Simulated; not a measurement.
**Te2Pd: single point**

Method: DFT PBEsol, spin-orbit coupling, plane waves, PAW.

## 1. The starting structure

Symmetry: P-3m1, No. 164, trigonal system. Conventional cell: a = 4.037 Å, b = 4.037 Å, c = 5.126 Å, α = 90.00°, β = 90.00°, γ = 120.00°. Pd (site symmetry -3m) is surrounded by 6 Te at 2.64 Å. Te (site symmetry 3m) is surrounded by 3 Pd at 2.64 Å.

As a file:

```xyz
3
Lattice="4.0365 0.0000 0.0000 -2.0183 3.4957 0.0000 0.0000 0.0000 5.1262" Properties=species:S:1:pos:R:3 pbc="T T T"
Pd    0.0000    0.0000    0.0000
Te    0.0000    2.3305    1.2303
Te    2.0183    1.1652    3.8959
```

The structure comes from the Crystallography Open Database.

## 2. Single point: Te2Pd

Contents of input.yaml:

```yaml
crystal:
  lattice:
    - [4.0365, 0.0, 0.0]
    - [-2.01825, 3.4957115424, 0.0]
    - [0.0, 0.0, 5.1262]
  atoms:
    - { symbol: Pd, position: [0.0, 0.0, 0.0] }
    - { symbol: Te, position: [0.3333333333, 0.6666666667, 0.24] }
    - { symbol: Te, position: [0.6666666667, 0.3333333333, 0.76] }
scf:
  occupations: { method: gaussian, width: 0.03 }
output: {}
hamiltonian:
  xc: pbesol
kpoints:
  mp_grid: { grid: [15, 15, 12] }
magnetization:
  noncollinear: true
  spin_orbit: true
```

On the command line:

```console
$ dft run input.yaml --threads 4 --pin off --max-ram 12288MiB --backend cpu --events-out ev --progress --plain --runs-dir out
```

What time and memory should one allow on 4 threads of Intel Xeon Platinum 8259CL at 2.50GHz (Skylake/Cascade Lake), shared host?

About 45 s, with a peak of 1.8 GiB.
